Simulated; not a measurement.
**TiO under changes of volume**

One of the cells (15.056 Å³/atom); the others are scaled copies at fixed shape and fractional positions:

```
CELL_PARAMETERS angstrom
0.00000 2.46929 2.46929
2.46929 0.00000 2.46929
2.46929 2.46929 0.00000
ATOMIC_POSITIONS crystal
Ti 0.00000 0.00000 0.00000
O 0.25000 0.25000 0.25000
```

The cell comes from a database or a generator and needn't be the stable form of this composition.

```yaml
Program: an electronic-structure code
Functional: PBE
Potentials_or_basis: built-in PAW
Cutoff: "420 eV (not typed: the program's choice for these potentials)"
k_mesh: 9 × 9 × 9
Occupations: fermi-dirac, width 0.05 eV
Spin: no spin polarisation
```

| volume (Å³/atom) | energy over the lowest point (meV/atom) | pressure (GPa) |
| --- | --- | --- |
| 14.153 | 0.00 | -16.7 |
| 14.454 | 33.33 | -18.5 |
| 14.755 | 69.95 | -20.1 |
| 15.056 | 109.22 | -21.5 |
| 15.357 | ? | ? |
| 15.659 | 194.96 | -23.8 |
| 15.960 | 240.65 | -24.7 |

What does the run at 15.357 Å³/atom give?

Energy over the lowest point 151.03 meV/atom; pressure -22.7 GPa.

Worked out: A Birch-Murnaghan fit of order 3 (a polynomial in V^(-2/3)) to the other rows has no minimum within the range. It gives 150.97 meV/atom at 15.357 Å³/atom, against the run's 151.03, and -dE/dV = -22.8 GPa, against -22.7.

Energies are extrapolated to zero smearing.

Time and hardware: 7 timed runs behind this (PBE single point; inputs of 2 atoms) took 0.89 to 1.3 s of wall time each (median 0.98 s), on one thread of Intel Xeon at 2.3 GHz. Launch command: `dft run input.yaml --threads 1 --pin off --max-ram 3584MiB --backend cpu --events-out ev --progress --plain --runs-dir out`. The hosts were shared, so the times are rough. The program was a development build.
